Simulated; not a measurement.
Input and command of a calculation (plane waves; scalar-relativistic PAW potentials unless the input names others):

```yaml
crystal:
  lattice:
    - [4.3410629414, 0.0, 0.0]
    - [-2.1705314707, 3.7594707867, 0.0]
    - [0.0, 0.0, 2.594643049]
  atoms:
    - { symbol: Ti, position: [0.3333333333, 0.6666666667, 0.5] }
    - { symbol: Ti, position: [0.6666666667, 0.3333333333, 0.5] }
    - { symbol: P, position: [0.0, 0.0, 0.0] }
basis:
  ecutwfc: 500
kpoints:
  mp_grid: { grid: [12, 12, 18] }
hamiltonian:
  xc: r2scan
scf:
  occupations: { method: gaussian, width: 0.1 }
  max_iter: 80
output:
  force: true
  eigenvalues: true
  stress: true
```

```bash
dft run input.yaml --threads 1 --pin off --max-ram 3072MiB --backend cpu --events-out ev --progress --plain --runs-dir out
```

Will this input run?

The program refuses it, because of a misspelt key (the key output.forces typed as force). With the key spelt rightly it is accepted.

Abridged log:
```
Error: YAML parse error: error: line 20 column 3: unknown field `force`, expected one of write_density, write_potential, write_potential_components, volumetric_format, write_bands, fatbands, populations, hubbard, elf, band_densities, bader, dos, optics, efg, charged_corrections, wannier, polarization, topological_invariants, transmission, current_voltage, crpa, pair_interaction, rpa_energy, embedding, core_levels, xc_energy_on_converged_density, boltztrap, local_orbitals, orbitals, eigenstates, states_by_energy, atomic_orbital_hamiltonian, active_space, given_orbital_levels, support_matrices,  ...
  --> <input>:20:3
   |
18 |   max_iter: 80
19 | output:
20 |   force: true
   |   ^ unknown field `force`, expected one of write_density, write_potential, write_potential_components, volumetric_format, write_bands, fatbands, populations, hubbard, elf, band_densities, bader, dos, optics, efg, charged_corrections, wannier, polarization, topological_invariants, transmission, current_voltage, crpa, pair_interaction, rpa_energy, embedding, core_levels, xc_energy_on_converged_density, boltztrap, local_orbitals, orbitals, eigenstates, states_by_energy, atomic_orbital_hamiltonian, active_space, given_orbital_levels, support_matrices, forces, stress, cutoff_correction, eigenv ...
21 |   eigenvalues: true
22 |   stress: true
   |
```